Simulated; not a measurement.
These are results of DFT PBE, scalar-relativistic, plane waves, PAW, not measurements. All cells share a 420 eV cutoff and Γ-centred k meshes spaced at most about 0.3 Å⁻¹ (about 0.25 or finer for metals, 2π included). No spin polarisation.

Each guess is relaxed in cell and atoms at zero pressure, on a coarse mesh first where it starts far from rest and then on a converged one. The steps can't lower the symmetry of the start, but it can rise. Energies are static (0 K, no zero-point motion).

Two unrelaxed guesses for Si₂SnSe₂:

A.

```yaml
crystal:
  lattice:
    - [4.26453, -4.32229, 0.00000]
    - [4.26453, 4.32229, 0.00000]
    - [0.00000, 0.00000, 4.12925]
  atoms:
    - { symbol: Si, position: [0.75000, 0.25000, 0.00000] }
    - { symbol: Si, position: [0.25000, 0.75000, 0.00000] }
    - { symbol: Sn, position: [0.00000, 0.00000, 0.00000] }
    - { symbol: Se, position: [0.22600, 0.22600, 0.50000] }
    - { symbol: Se, position: [0.77400, 0.77400, 0.50000] }
```

B.

```yaml
crystal:
  lattice:
    - [4.33120, 0.00000, 0.00000]
    - [0.00000, 4.33120, 0.00000]
    - [0.00000, 0.00000, 7.15410]
  atoms:
    - { symbol: Si, position: [0.00000, 0.00000, 0.22410] }
    - { symbol: Si, position: [0.00000, 0.00000, 0.77590] }
    - { symbol: Sn, position: [0.50000, 0.50000, 0.50000] }
    - { symbol: Se, position: [0.50000, 0.50000, 0.00000] }
    - { symbol: Se, position: [0.00000, 0.00000, 0.50000] }
```

Question: Where do they end, and which end is lower?

Answer: A ends lower, by 261 meV/atom. A: Cmmm at 30.4 Å³/atom → Cmmm at 25.5 Å³/atom; B: P4/mmm at 26.8 Å³/atom → P4/mmm at 24.8 Å³/atom. The shortest distance is 2.29 Å (Si–Si) in the end of A and 2.29 Å (Si–Si) in the end of B. The end of A and the end of B both hold Si–Si pairs. End of A. Conventional cell: a = 8.021 Å, b = 8.337 Å, c = 3.809 Å. Around Si lie 1 Si at 2.29 Å, 4 Se at 2.81 Å and 1 Sn at 3.03 Å; Sn has 4 Se at 2.98 Å and 2 Si at 3.03 Å; Se is surrounded by 4 Si at 2.81 Å and 2 Sn at 2.98 Å. End of B. Conventional cell: a = 4.080 Å, c = 7.453 Å. Si has 1 Si at 2.29 Å, 1 Se at 2.58 Å and 4 Se at 3.11 Å; Sn is surrounded by 4 Se at 2.89 Å; around Se on its first site lie 8 Si at 3.11 Å; 1 more site not described.

Ends held by symmetry can be saddle points. Neither end is the lowest form computed: that has space group P-3m1 (No. 164) and lies 0.38 eV/atom below the better end. Even the lowest of the cells shown lies +0.21 eV/atom against the elements. Some candidate types were left out of the draw beforehand, so a known form may be missing.
